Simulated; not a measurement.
Structure: Ge, 4H polytype, at its r2SCAN minimum. The symmetry is P6_3/mmc (No. 194, hexagonal); conventional cell a = 4.005 Å, c = 13.134 Å, 22.80 Å³ an atom. Ge has 4 Ge at 2.45 Å; Ge has 4 Ge at 2.45–2.47 Å.

```xyz
8
Lattice="4.0046 0.0000 0.0000 -2.0023 3.4681 0.0000 0.0000 0.0000 13.1336" Properties=species:S:1:pos:R:3 pbc="T T T"
Ge    0.0000    0.0000    0.0064
Ge    0.0000    2.3121    3.2780
Ge    0.0000    0.0000    6.5732
Ge    2.0023    1.1560    9.8448
Ge    0.0000    0.0000    2.4562
Ge    0.0000    2.3121    5.7514
Ge    0.0000    0.0000    9.0230
Ge    2.0023    1.1560   12.3182
```

4 runs of the program on this cell differ in the functional (and in the settings that go with it). Levels are in eV from each run's valence top; v1 is the last filled band, c1 the first empty one.

Run A, mean stress +0.2 GPa (compression positive):
```tsv
point	v4	v3	v2	v1	c1	c2
Γ	-0.97	-0.11	0.00	0.00	1.17	1.32
M	-2.71	-2.68	-2.03	-1.64	1.38	1.50
K	-3.89	-3.01	-3.01	-2.26	2.56	3.51
A	-0.37	-0.37	-0.37	-0.37	1.34	1.34
```

Run B, mean stress +0.4 GPa (compression positive):
```tsv
point	v4	v3	v2	v1	c1	c2
Γ	-0.95	-0.12	0.00	0.00	0.57	0.76
M	-2.66	-2.63	-1.99	-1.60	0.78	0.89
K	-3.80	-2.95	-2.95	-2.22	1.93	2.87
A	-0.36	-0.36	-0.36	-0.36	0.74	0.74
```

Run C, mean stress +0.1 GPa (compression positive):
```tsv
point	v4	v3	v2	v1	c1	c2
Γ	-0.93	-0.13	0.00	0.00	0.26	0.35
M	-2.56	-2.54	-1.93	-1.55	0.47	0.59
K	-3.63	-2.84	-2.84	-2.15	1.59	2.50
A	-0.36	-0.36	-0.36	-0.36	0.41	0.41
```

Run D, mean stress -1.9 GPa (compression positive):
```tsv
point	v4	v3	v2	v1	c1	c2
Γ	-0.87	-0.27	-0.20	-0.08	0.00	0.00
M	-2.43	-2.42	-1.84	-1.46	0.09	0.25
K	-3.50	-2.72	-2.72	-2.03	1.22	2.14
A	-0.34	-0.34	-0.34	-0.34	0.01	0.01
```

Q: Match the runs to LDA, r2SCAN, HSE06, PBE0.

A: A is PBE0, B is HSE06, C is r2SCAN, D is LDA. In order of the gap: LDA none (overlap 0.01), r2SCAN 0.26, HSE06 0.57, PBE0 1.17 eV.

(Calculated; spin-unpolarised; the phase may be known or hypothetical.)

The runs are scalar-relativistic, without spin-orbit coupling.

The program warns that its thresholds are loose for a hybrid's stress.

Gaps or overlaps of about a tenth of an eV are at the limit of these meshes: between the points read a gap can be smaller or closed.

The meshes of the hybrids are coarse, so their gaps aren't converged to the digits shown.

Wall time of the runs with 8 atoms in the input: LDA single point, 3.8 s; PBE band structure, 6 s; r2SCAN single point, 8.1 s; r2SCAN relaxation, 14 s; PBE relaxation, 39 s; PBE0 single point, 2.6 min; HSE06 single point, 2.6 min. They ran on 4 threads of Arm Neoverse V1 or Intel Xeon Platinum 8581C (Emerald Rapids). Launch command: `dft run input.yaml --threads 4 --pin off --max-ram 7372MiB --backend cpu --events-out ev --progress --plain --runs-dir out`. This isn't a like-for-like benchmark. The hosts were shared, so the times are rough. The program was a development build.
